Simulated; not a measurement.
The elements of this relaxed trial crystal are hidden behind letters.

```
lattice vectors (Å)
   3.6465    0.0000    0.0000
  -1.8232    3.1580    0.0000
   0.0000    0.0000    6.6815
fractional positions
X 0.0000 0.0000 0.5000
Z 0.0000 0.0000 0.1510
Z 0.0000 0.0000 0.8490
```

These are results of DFT PBE, scalar-relativistic, plane waves, PAW, not measurements. The final run on the 3-atom cell used 420 eV, a Γ-centred 15×15×8 mesh, 0.10 eV smearing and no spin polarisation.

```
Space group                                : P6/mmm (No. 191)
Conventional cell                          : a = 3.646 Å, c = 6.681 Å
Volume per atom                            : 25.65 Å³
Density                                    : 3.35 g/cm³
Formation energy                           : +0.26 eV/atom
Gap on the 15×15×8 mesh of the 3-atom cell : 0 eV (a metal)
```

Energies are uncorrected and count from the elements' standard states at the same level.

Question: X is a d-block element of period 5 and Z is a p-block element of period 3. Which elements are they?

Answer: X = Zr, Z = S, so the formula is ZrS2. Density times volume gives a mean mass of 3.35 × 25.65/1.6605 = 51.7 u per atom, and this set has 51.8 u. Around Zr lie 2 S at 2.33 Å; S is surrounded by 1 S at 2.02 Å and 1 Zr at 2.33 Å. Other sets within the hints have nearly the same mass, so mass alone doesn't settle it; this one was computed.

Symmetry constrained the relaxation, so the result can be a saddle point.

Wall time of the runs with 3 atoms in the input, where recorded: PBE single point, 3.4 s; PBE cell relaxation (2 runs), 14 to 71 s each. They ran on one thread of Arm Neoverse V1. Launch command: `dft run input.yaml --threads 1 --pin off --max-ram 2048MiB --backend cpu --events-out ev --progress --plain --runs-dir out`. The times give a sense of scale, and aren't a controlled comparison. The hosts were shared, and the program was a development build.
